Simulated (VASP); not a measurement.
# BaS: screened Coulomb integrals of an active space by constrained RPA

BaS, molecule in box, 2 atoms in the cell. PBE, constrained RPA for the effective Coulomb interaction; PAW potentials S_GW, Ba_sv_GW (PBE set).

Bond length: 2.257 Å, 0.90 times the bond of the free molecule (measured, or relaxed with PBE0-D4); Target states: HOMO and LUMO; Empty bands asked for: 120; Cutoff of the response function (eV): 90.

## Input

INCAR.step1:
```
ENCUT = 350
PREC = Accurate
ISMEAR = -1
SIGMA = 0.02
LASPH = T
EDIFF = 1E-7
GGA = PE
ALGO = Normal
NELM = 150
LWAVE = T
LCHARG = F
```

INCAR.step2, as INCAR.step1 but for:
```
- ALGO = Normal
- NELM = 150
+ ALGO = Exact
+ NELM = 1
+ NBANDS = 128
+ LOPTICS = T
```

INCAR.step3:
```
ENCUT = 350
PREC = Accurate
ISMEAR = -1
SIGMA = 0.02
LASPH = T
GGA = PE
ALGO = CRPA
NBANDS = 128
ENCUTGW = 90
PRECFOCK = Fast
LOCALIZED_BASIS = BLOCH
LWAVE = F
LCHARG = F
NCRPA_BANDS = 8 9
NTARGET_STATES = 8 9
```

KPOINTS:
```
k-points
0
Gamma
  1 1 1
```

POSCAR:
```
BaS
1.0
    5.5000000000      0.0000000000      0.0000000000
    0.0000000000      5.5000000000      0.0000000000
    0.0000000000      0.0000000000      7.7600000000
S Ba
1 1
Direct
    0.5000000000      0.5000000000      0.3545966500
    0.5000000000      0.5000000000      0.6454033500
```

Commands (each step's output is kept before the next begins):
```
cat potpaw_PBE.64/S_GW/POTCAR potpaw_PBE.64/Ba_sv_GW/POTCAR > POTCAR
cp INCAR.step1 INCAR
mpirun -np 4 vasp_std > vasp.out
cp INCAR.step2 INCAR
mpirun -np 4 vasp_std > vasp.out
cp INCAR.step3 INCAR
mpirun -np 4 vasp_std > vasp.out
```

## Result

- Screened Coulomb integral, mean over all pairs of target states (eV): 3.39
- Bare Coulomb integral, mean over all pairs (eV): 7.53
- Screened exchange between different states, mean (eV): 0.21
- Bare exchange between different states, mean (eV): 0.40

Target levels:

| Band | Energy (eV) | Occupation |
|---|---|---|
| 8 | -1.24 | 1.00 |
| 9 | -0.98 | 0.00 |

Screened density-density integrals (eV):

| Band | 8 | 9 |
|---|---|---|
| 8 | 4.81 | 2.70 |
| 9 | 2.70 | 3.34 |

Screened exchange integrals (eV):

| Band | 8 | 9 |
|---|---|---|
| 8 | 4.81 | 0.21 |
| 9 | 0.21 | 3.34 |

Bare density-density integrals (eV):

| Band | 8 | 9 |
|---|---|---|
| 8 | 10.24 | 6.32 |
| 9 | 6.32 | 7.24 |

Limits: the molecule sits in a small periodic box, whose images bear on all the integrals, and no larger one was tried.

VASP 6.6.1 took 38 s on 4 cores (Intel Xeon Platinum 8488C (Sapphire Rapids)), a shared host.
